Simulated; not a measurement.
A 5-atom cell of SrGeO3 built on the cubic perovskite structure (relaxed group Pm-3m) at its r2SCAN geometry, run in a PAW code at 3 levels of theory. Non-magnetic throughout; all numbers are computed.

The PBE+SOC input:
```yaml
crystal:
  lattice:
    - [3.8028193035, 0.0, 0.0]
    - [0.0, 3.8028193035, 0.0]
    - [0.0, 0.0, 3.8028193035]
  atoms:
    - { symbol: Sr, position: [0.0, 0.0, 0.0] }
    - { symbol: Ge, position: [0.5, 0.5, 0.5] }
    - { symbol: O, position: [0.5, 0.0, 0.5] }
    - { symbol: O, position: [0.5, 0.5, 0.0] }
    - { symbol: O, position: [0.0, 0.5, 0.5] }
kpoints:
  mp_grid: { grid: [6, 6, 6] }
  band_path:
    path: [[0.0, 0.0, 0.0], [0.0, 0.5, 0.0], [0.5, 0.5, 0.0], [0.5, 0.5, 0.5]]
    npoints: 1
hamiltonian:
  xc: pbe
scf:
  occupations: { method: fermi_dirac, width: 0.02 }
  n_extra_bands: 10
magnetization:
  noncollinear: true
  spin_orbit: true
output:
  forces: true
  stress: true
  eigenvalues: true
  write_density: true
  write_potential: true
  elf: true
  volumetric_format: npy
```

Main results, then, where recorded, the levels near the gap in eV from the Fermi energy (columns number the bands from 0), one row a point of the path (Γ, X, M, R):
```
Crystal: 5 atoms, lattice volume = 54.994 Å³
Symmetry: 48 space group operations + 48 with time reversal
Magnetic group: BNS 221.93 (UNI 1595)
```
```
Basis set: ecut = 420 eV, 1045 PW (Γ)
k-points: 20 of 216
SCF converged after 8 iterations
Free energy (F): -9545.563382 eV
Fermi energy:    11.013118 eV
--- Stress (GPa, compression-positive) ---
        6.976876       0.000000       0.000000
        0.000000       6.976876       0.000000
        0.000000       0.000000       6.976876
  P = ⅓ Tr σ = 6.9769 GPa (69.769 kbar)
```
```tsv
band_34	band_35	band_36	band_37	band_38	band_39	band_40	band_41	band_42	band_43	band_44	band_45	band_46	band_47
-1.462	-1.462	-0.989	-0.989	-0.904	-0.904	-0.904	-0.904	0.135	0.135	5.489	5.489	5.489	5.489
-1.893	-1.893	-1.841	-1.841	-1.562	-1.562	-1.538	-1.538	4.702	4.702	7.589	7.589	7.814	7.814
-2.036	-2.036	-2.008	-2.008	-1.805	-1.805	-0.263	-0.263	7.354	7.354	8.258	8.258	8.495	8.495
-1.781	-1.781	-0.181	-0.181	-0.162	-0.162	-0.162	-0.162	5.890	5.890	6.011	6.011	6.011	6.011
```

The PBE+SOC gap is indirect, 0.30 eV (R to Γ), below the direct gap of 1.04 eV at Γ.

HSE06. Against the first input these blocks differ (the band path and keys that only write files left aside):
```yaml
kpoints:
  mp_grid: { grid: [4, 4, 4] }
hamiltonian:
  xc: hse06
scf:
  occupations: { method: fixed }
  n_extra_bands: 5
```
(magnetization left out)

```
Basis set: ecut = 420 eV, 1045 PW (Γ)
k-points: 10 of 64
Exchange kernel: α = 0.2500, screened, ω = 0.2079 Å⁻¹, Wigner–Seitz truncation, v(0) = 1029.4928 eV·Å³, q-mesh 4×4×4
hybrid outer 1: dexx = +1.912e-2 eV, tail = 7.92e-5 eV
hybrid outer 2: dexx = +8.571e-7 eV, tail = 3.18e-8 eV, Δε = 7.30e-3 eV
hybrid SCF converged: 2 outer / 10 inner (+4 warm-up)
Free energy (F): -9547.983892 eV
Fermi energy:    9.609314 eV
--- Stress (GPa, compression-positive) ---
       -0.983030       0.000000       0.000000
        0.000000      -0.983030       0.000000
        0.000000       0.000000      -0.983030
  P = ⅓ Tr σ = -0.9830 GPa (-9.830 kbar)
```
```tsv
band_17	band_18	band_19	band_20	band_21	band_22	band_23
-1.416	-0.723	-0.723	-0.723	2.014	7.406	7.406
-1.838	-1.838	-1.400	-1.400	6.863	9.631	9.880
-1.972	-1.972	-1.415	-0.095	9.864	10.393	10.628
-1.391	0.000	0.000	0.000	7.975	7.975	7.975
```

The HSE06 gap is indirect, 2.01 eV (R to Γ), below the direct gap of 2.74 eV at Γ. The mean pressure is -1.0 GPa (compression positive), so HSE06 would shrink the cell's volume. The stress of a hybrid is loosely converged here.

PBE0. Against the first input these blocks differ (the band path and keys that only write files left aside):
```yaml
kpoints:
  mp_grid: { grid: [4, 4, 4] }
hamiltonian:
  xc: pbe0
scf:
  occupations: { method: fixed }
  n_extra_bands: 5
```
(magnetization left out)

```
Basis set: ecut = 420 eV, 1045 PW (Γ)
k-points: 10 of 64
Exchange kernel: α = 0.2500, full range, Wigner–Seitz truncation, v(0) = 7930.0191 eV·Å³, q-mesh 4×4×4
hybrid outer 1: dexx = +2.479e-2 eV, tail = 9.90e-5 eV
hybrid outer 2: dexx = +1.744e-6 eV, tail = 5.12e-8 eV, Δε = 7.67e-3 eV
hybrid SCF converged: 2 outer / 10 inner (+4 warm-up)
Free energy (F): -9548.073869 eV
Fermi energy:    9.213995 eV
--- Stress (GPa, compression-positive) ---
       -1.093013       0.000000       0.000000
        0.000000      -1.093013       0.000000
        0.000000       0.000000      -1.093013
  P = ⅓ Tr σ = -1.0930 GPa (-10.930 kbar)
```
```tsv
band_17	band_18	band_19	band_20	band_21	band_22	band_23
-1.420	-0.719	-0.719	-0.719	2.728	8.156	8.156
-1.849	-1.849	-1.409	-1.409	7.634	10.404	10.645
-1.984	-1.984	-1.407	-0.100	10.648	11.168	11.404
-1.382	0.000	0.000	0.000	8.736	8.736	8.736
```

With PBE0 the valence top lies at R and the conduction bottom at Γ, 2.73 eV higher; the smallest vertical gap, at Γ, is 3.45 eV. At this geometry PBE0 finds -1.1 GPa, compression counted positive: its own equilibrium volume is smaller. The stress of a hybrid is loosely converged here.

The hybrids run on coarser meshes, which limits their stresses and small splittings of levels.

Totals of different functionals, or with and without spin-orbit coupling, can't be compared.

Only the levels marked +SOC include spin-orbit coupling.

The meshes of the hybrids are coarse, so their gaps aren't converged to the digits shown.

Timing: 6 timed runs behind this (inputs of 5 atoms) took 2.4 to 23 s of wall time each (median 9.2 s), on 2 threads of AMD EPYC 7R13 (Zen 3), plus one NVIDIA H100 GPU for 3 of the runs. For example: PBE band structure, 2.4 s on 2 threads; PBE relaxation, 7.9 s on 2 threads; r2SCAN relaxation, 10 s on 2 threads; HSE06 single point, 20 s on one NVIDIA H100 GPU, with 2 threads; PBE0 single point, 23 s on one NVIDIA H100 GPU, with 2 threads. The times give a sense of scale, and aren't a controlled comparison. The hosts were shared with other jobs. The program was a development build.
